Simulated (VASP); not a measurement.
**VASP 6.6.1 run: SnS**

INCAR

```
SIGMA = 0.01
ISMEAR = 1
EDIFF = 1E-7
NSW = 0
IBRION = -1
LCHARG = .FALSE.
ENCUT = 520
LASPH = .TRUE.
LREAL = .FALSE.
ISIF = 2
LWAVE = .FALSE.
NBANDS = 17
IMIX = 1
PREC = Accurate
GGA = PE
AMIX = 0.1
NELM = 120
```

KPOINTS

```
KPOINTS created by Atomic Simulation Environment
0
Gamma
12 12 12
0 0 0
```

POSCAR

```
Sn S
 1.0000000000000000
     0.0390051395000000    2.9135347076000002    2.9135347076000002
     2.9135347076000002    0.0390051395000000    2.9135347076000002
     2.9135347076000002    2.9135347076000002    0.0390051395000000
 Sn  S
   1   1
Cartesian
  0.0000000000000000  0.0000000000000000  0.0000000000000000
  2.9330372773499995  2.9330372773499995  2.9330372773500000
```

The recommended PBE PAW datasets give the neutral cell 20 valence electrons.

Command

```
mpirun -np 1 vasp_std
```

OSZICAR

```
N       E                     dE             d eps       ncg     rms          rms(c)
DAV:   1     0.134092741905E+03    0.13409E+03   -0.99109E+03  6555   0.151E+03
DAV:   2     0.371938764230E+01   -0.13037E+03   -0.12617E+03  7032   0.355E+02
DAV:   3    -0.875725130616E+01   -0.12477E+02   -0.12374E+02  7810   0.949E+01
DAV:   4    -0.908731485660E+01   -0.33006E+00   -0.32977E+00  8212   0.162E+01
DAV:   5    -0.909722551824E+01   -0.99107E-02   -0.99095E-02  9326   0.273E+00    0.592E+00
DAV:   6    -0.896730270482E+01    0.12992E+00   -0.58448E-02  9588   0.142E+00    0.533E+00
DAV:   7    -0.888734356434E+01    0.79959E-01   -0.45374E-02  8953   0.111E+00    0.480E+00
DAV:   8    -0.883894405738E+01    0.48400E-01   -0.25810E-02  9492   0.829E-01    0.441E+00
DAV:   9    -0.880955333208E+01    0.29391E-01   -0.15210E-02  9580   0.633E-01    0.403E+00
DAV:  10    -0.879174096318E+01    0.17812E-01   -0.94172E-03  9492   0.490E-01    0.367E+00
...
DAV:  64    -0.876679133763E+01   -0.32662E-06   -0.18246E-08  4265   0.865E-04    0.779E-03
DAV:  65    -0.876679161671E+01   -0.27908E-06   -0.15624E-08  4080   0.797E-04    0.693E-03
DAV:  66    -0.876679185515E+01   -0.23844E-06   -0.13279E-08  3766   0.734E-04    0.618E-03
DAV:  67    -0.876679205880E+01   -0.20365E-06   -0.11386E-08  3733   0.677E-04    0.551E-03
DAV:  68    -0.876679223273E+01   -0.17393E-06   -0.96573E-09  3483   0.624E-04    0.492E-03
DAV:  69    -0.876679238119E+01   -0.14846E-06   -0.82637E-09  3406   0.575E-04    0.439E-03
DAV:  70    -0.876679250791E+01   -0.12672E-06   -0.70288E-09  3376   0.529E-04    0.393E-03
DAV:  71    -0.876679261603E+01   -0.10812E-06   -0.60082E-09  3319   0.488E-04    0.351E-03
DAV:  72    -0.876679270828E+01   -0.92243E-07   -0.51257E-09  3311   0.450E-04
   1 F= -.87667927E+01 E0= -.87667927E+01  d E =0.150631E-40
```

From OUTCAR

```
k-points           NKPTS =    189   k-points in BZ     NKDIM =    189   number of bands    NBANDS=     17

   NELECT =      20.0000    total number of electrons

   dimension x,y,z NGX =    32 NGY =   32 NGZ =   32
   dimension x,y,z NGXF=    64 NGYF=   64 NGZF=   64

  energy-cutoff  :      520.00
  volume of cell :       48.47
      direct lattice vectors                 reciprocal lattice vectors
     0.039005140  2.913534708  2.913534708    -0.175098090  0.172784920  0.172784920
     2.913534708  0.039005140  2.913534708     0.172784920 -0.175098090  0.172784920
     2.913534708  2.913534708  0.039005140     0.172784920  0.172784920 -0.175098090

 k-points in reciprocal lattice and weights: KPOINTS created by Atomic Simulation Env
   0.00000000  0.00000000  0.00000000       0.001
   0.08333333  0.00000000  0.00000000       0.003
   0.16666667  0.00000000 -0.00000000       0.003
   0.25000000  0.00000000  0.00000000       0.003
   0.33333333  0.00000000 -0.00000000       0.003
   0.41666667  0.00000000  0.00000000       0.003
   0.50000000  0.00000000  0.00000000       0.002
   0.08333333  0.08333333  0.00000000       0.003
   ...

 E-fermi :   6.9136

 k-point     1 :       0.0000    0.0000    0.0000
  band No.  band energies     occupation
      1     -14.9540      2.00000
      2     -14.9540      2.00000
      3     -14.9523      2.00000
      4     -14.9438      2.00000
      5     -14.9438      2.00000
      6      -7.3690      2.00000
      7       1.8908      2.00000
      8       3.9667      2.00000
      9       4.1285      2.00000
     10       4.1285      2.00000
     11      11.5376      0.00000
     12      11.5376      0.00000
     13      11.5550      0.00000
     14      12.4658      0.00000
     15      12.7362      0.00000
     16      12.7362      0.00000
     17      14.8916      0.00000

 k-point     2 :       0.0833    0.0000    0.0000
  band No.  band energies     occupation
      1     -14.9539      2.00000
      2     -14.9527      2.00000
      3     -14.9515      2.00000
      4     -14.9444      2.00000
      5     -14.9440      2.00000
      6      -7.3113      2.00000
      7       1.5225      2.00000
      8       3.9914      2.00000
      9       4.1340      2.00000
     10       4.4264      2.00000
     11      10.9361      0.00000
     12      11.0665      0.00000
     13      11.0705      0.00000
     14      12.6885      0.00000
     15      12.8199      0.00000
     16      12.9474      0.00000
     17      15.4618      0.00000

 k-point     3 :       0.1667    0.0000   -0.0000
  band No.  band energies     occupation
      1     -14.9539      2.00000
      2     -14.9503      2.00000
      3     -14.9499      2.00000
      4     -14.9452      2.00000
      5     -14.9431      2.00000
      6      -7.1446      2.00000
      7       0.7589      2.00000
      8       4.0260      2.00000
      9       4.1529      2.00000
     10       5.0216      2.00000
     11       9.9237      0.00000
     12      10.1943      0.00000
     13      10.2095      0.00000
     14      12.8769      0.00000
     15      13.1756      0.00000
     16      13.4321      0.00000
     17      16.7415      0.00000

 ...

  Total        0.5457909      0.5457909      0.5457909     -0.0819348     -0.0819348     -0.0819348
  in kB       18.0407986     18.0407986     18.0407986     -2.7083072     -2.7083072     -2.7083072
  external PRESSURE =      18.0407986 kB  Pullay stress =       0.0000000 kB

 POSITION                                       TOTAL-FORCE (eV/Angst)
 -----------------------------------------------------------------------------------
      0.00000      0.00000      0.00000        -0.000000      0.000000     -0.000000
      2.93304      2.93304      2.93304         0.000000     -0.000000      0.000000
 -----------------------------------------------------------------------------------
    total drift:                                0.000000     -0.000000     -0.000000

  FREE ENERGIE OF THE ION-ELECTRON SYSTEM (eV)
  ---------------------------------------------------
  free  energy   TOTEN  =        -8.7667927083 eV

  energy  without entropy=       -8.7667927083  energy(sigma->0) =       -8.76679271
```

It converged. Results: gap between bands v and c on the k mesh 0.20 eV; least direct gap on the k mesh 0.35 eV; pressure 1.8 GPa. Band v is the last that the valence electrons fill when counted band by band, and c is the next.

On sound settings PBE gives a gap of 0.47 eV on its mesh and a pressure of 1.6 GPa for the intended cell.

The run took about 8.8 min on one core of a shared host (Intel Xeon Platinum 8488C) and held 0.28 GiB at most.
